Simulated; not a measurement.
Here is an unrelaxed guess for TaTi3N4.

```cif
data_structure
_symmetry_space_group_name_H-M 'P 1'
_symmetry_Int_Tables_number 1
_cell_length_a 6.1882
_cell_length_b 6.1882
_cell_length_c 3.0362
_cell_angle_alpha 90.000
_cell_angle_beta 90.000
_cell_angle_gamma 120.000
_cell_volume 100.69
loop_
_atom_site_label
_atom_site_type_symbol
_atom_site_fract_x
_atom_site_fract_y
_atom_site_fract_z
_atom_site_occupancy
Ti1 Ti 0.00000 0.50000 0.50000 1
Ti2 Ti 0.50000 0.00000 0.50000 1
Ti3 Ti 0.50000 0.50000 0.50000 1
Ta1 Ta 0.00000 0.00000 0.50000 1
N1 N 0.83333 0.66667 0.00000 1
N2 N 0.83333 0.16667 0.00000 1
N3 N 0.33333 0.66667 0.00000 1
N4 N 0.33333 0.16667 0.00000 1
```

All numbers below come from DFT PBE, scalar-relativistic, plane waves, PAW. Cutoff 420 eV; k points 3×3×6 on the computed 8-atom cell (Γ-centred); Gaussian smearing, width 0.10 eV; collinear spin from starting moments -1.0 1.0 1.0 0.0 0.0 0.0 0.0 0.0 μB.

Energies over the elements count from the elements' standard structures at the same level (N₂ as a molecule), with no fitted energy shifts.

Question: Estimate its pressure, forces and energy as it stands.

Answer: The pressure is -37.5 GPa (the mean over three directions, positive in compression), the largest force is 0.64 eV/Å, and the energy is −0.93 eV/atom against the elements. The shortest distance is 2.34 Å.

Question: Is it a good guess?

Answer: A rough one: relaxing gains about 0.37 eV/atom (the start's value is from the coarse mesh, so the gain is rough) in 15 ionic steps and ends at −1.30 eV/atom on the finer mesh. The symmetry stays P-6m2 (No. 187). The volume per atom shrinks by 19.3 %, from 12.6 to 10.2 Å³. The shortest distance goes from 2.34 Å (Ta–N and Ti–N) to 2.15 Å (Ti–N). Conventional cell: a = 5.834 Å, c = 2.755 Å. Ti has 6 N at 2.15–2.19 Å, 6 Ti at 2.75–2.98 Å and 2 Ta at 2.92 Å; Ta has 6 N at 2.18 Å, 2 Ta at 2.75 Å and 6 Ti at 2.92 Å; around N on a site of symmetry mm2 lie 2 Ta at 2.18 Å and 4 Ti at 2.19 Å; 1 more site not described.

The last run used collinear spin, a 6×6×14 mesh (in the run's order of axes) for its 8-atom cell and Gaussian smearing of 0.10 eV. These runs have no spin–orbit coupling, which can matter for Ta. The magnetic state reached may not be the lowest. The relaxation can't lower the symmetry of the start, and the grade says only how near the guess is to its own end. A structure relaxed within its symmetry needn't be a true minimum. Another cell of TaTi3N4 relaxed alike, in P-6m2, lies 26 meV/atom lower, so this cell isn't the stable form at this level.

Wall time of the runs with 8 atoms in the input, where recorded: PBE single point, 17 s; PBE cell relaxation (3 runs), 98 s to 4.3 min each. They ran on one thread of Intel Xeon 6975P-C (Granite Rapids). Launch command: `dft run input.yaml --threads 1 --pin off --max-ram 2560MiB --backend cpu --events-out ev --progress --plain --runs-dir out`. This isn't a like-for-like benchmark. The hosts were shared with other jobs. The program was a development build.
